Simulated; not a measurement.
An input (plane waves, PAW) for rocksalt-structured LaSb that has something wrong with it:

```yaml
crystal:
  lattice:
    - [0.0, 3.2745146265, 3.2745146265]
    - [3.2745146265, 0.0, 3.2745146265]
    - [3.2745146265, 3.2745146265, 0.0]
  atoms:
    - { symbol: La, position: [0.5, 0.5, 0.5] }
    - { symbol: Sb, position: [0.0, 0.0, 0.0] }
basis:
  ecutwfc: 420
  ecutrho_ratio: 4
kpoints:
  mp_grid: { grid: [10, 10, 10], kspacing: 0.3 }
hamiltonian:
  xc: pbe
scf:
  occupations: { method: gaussian, width: 0.05 }
  max_iter: 80
output:
  forces: true
  stress: true
```

Launched as:
```sh
dft run input.yaml --threads 2 --pin off --max-ram 3072MiB --backend cpu --events-out ev --progress --plain --runs-dir out
```

Problem. What is wrong with it?

Solution. Both a mesh and a spacing. Against the sound input: kpoints.mp_grid.kspacing: 0.3 (the cap on iterations is only a precaution).

What the program printed:

```
Error: invalid value for `kpoints.mp_grid.kspacing`: mutually exclusive with `grid` — set one or the other
```

The input was refused before any iteration. Run time: 0.09 s on 2 threads of Arm Neoverse N1 (shared host), peak memory 0.078 GiB. The run before the change (PBE, 420 eV, 10×10×10 mesh) gave:

```tsv
run	P (GPa)	gap on the mesh (eV)	cell moment (μB)	largest force component (eV/Å)
sound	0.0	metal	–	0.000
```

The start was a prototype's sites filled with these elements; the Crystallography Open Database holds the compound in this structure.
